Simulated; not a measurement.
## 6 guesses for Sc5Mo and where they end

Method: DFT PBE, scalar-relativistic, plane waves, PAW. All cells share a 420 eV cutoff and Γ-centred k meshes spaced about 0.3 Å⁻¹ or finer (0.25 for metals, 2π included). Collinear spin in cells that started with moments and kept them past the coarse steps, no spin elsewhere.

Each guess was relaxed in cell and atoms at zero pressure, within the symmetry of its start. All energies are static (0 K, no zero-point motion). Coordination counts all near atoms (those within 1.25 times the shortest distance at each site; a plus sign parts nearer from farther groups; a slash parts the counts of unlike sites).

```csv
guess,made from,start group,V start (Å³/atom),end group,V end (Å³/atom),coordination at the end,gap on mesh (eV),largest moment (μB),E over the lowest end (meV/atom)
1,a cell proposed by chemical analogy,P4/nmm,21.4,P4/nmm,22.9,"Sc 12/13, Mo 13",0,-,0
2,BaSn5 type,P6/mmm,19.0,P6/mmm,21.5,"Sc 4+7/14, Mo 14",0,0.3,141
3,Hf5Pb type,P4/mmm,19.5,P4/mmm,22.8,"Sc 12/12+1/4+9, Mo 8+4",0,-,77
4,MgCd5 type,P-6m2,17.2,P-6m2,22.5,"Sc 12/3+9, Mo 6+6",0,-,132
5,a cell proposed by chemical analogy,P-3m1,22.6,P-3m1,23.0,"Sc 12/3+9, Mo 3+3",0,0.3,56
6,CaMg5 type,P-62m,24.5,?,?,?,?,?,?
```

Guess 6 as it starts:

```cif
data_structure
_symmetry_space_group_name_H-M 'P 1'
_symmetry_Int_Tables_number 1
_cell_length_a 5.7676
_cell_length_b 5.7676
_cell_length_c 5.1031
_cell_angle_alpha 90.000
_cell_angle_beta 90.000
_cell_angle_gamma 120.000
_cell_volume 147.01
loop_
_atom_site_label
_atom_site_type_symbol
_atom_site_fract_x
_atom_site_fract_y
_atom_site_fract_z
_atom_site_occupancy
Sc1 Sc 0.00000 0.60751 0.00000 1
Sc2 Sc 0.60751 0.00000 0.00000 1
Sc3 Sc 0.39249 0.39249 0.00000 1
Sc4 Sc 0.66667 0.33333 0.50000 1
Sc5 Sc 0.33333 0.66667 0.50000 1
Mo1 Mo 0.00000 0.00000 0.50000 1
```

Task: Predict the end of this guess and its energy over the lowest end.

Result: It ends in Sc and Mo ordered on hcp sites, space group P-62m (No. 189), with a = 5.558 Å, c = 4.947 Å, 22.1 Å³/atom and no gap, without spin. It lies 56 meV/atom over the lowest end, above guess 1 and within the noise of guess 5. Counting all near atoms, this end has Sc 12, Mo 12 and the lowest (guess 1) has Sc 12/13, Mo 13.

```
Sc Mo
1.0
     5.55840    0.00000    0.00000
    -2.77920    4.81372    0.00000
     0.00000    0.00000    4.94672
Sc Mo
5 1
Direct
  0.00000 0.68682 0.00000
  0.68682 0.00000 0.00000
  0.31318 0.31318 0.00000
  0.66667 0.33333 0.50000
  0.33333 0.66667 0.50000
  0.00000 0.00000 0.50000
```

The zero of energy is the elements' standard structures at the same level; no fitted shifts are applied.

Task: Is the lowest end bound against the elements?

Result: No: its formation energy is +0.04 eV/atom. It can't be a ground state, since the elements alone are lower.

The k mesh leaves some 4 meV/atom of noise in the energy of each metallic cell. A magnetic state wasn't ruled out in cells without spin, among them P-6m2. The magnetic state reached may not be the lowest. With atoms moved at random, P4/nmm came back. Without a clear test, and held by symmetry: P-62m, P-3m1, P4/mmm, P-6m2 and P6/mmm. A lower structure may well exist outside this small set. Some structure types and database cells were kept out of the candidates from the start, so a known form may be missing.

Time and hardware: 12 of the runs behind this (PBE cell relaxation; inputs of 6 to 12 atoms) needed 40 s to 14 min of wall time each (median 2.9 min), on one thread of Intel Xeon at 2.5 GHz (Skylake/Cascade Lake). Launch command: `dft run input.yaml --threads 1 --pin off --max-ram 2560MiB --backend cpu --events-out ev --progress --plain --runs-dir out`. The hosts were shared, and the program was a development build.
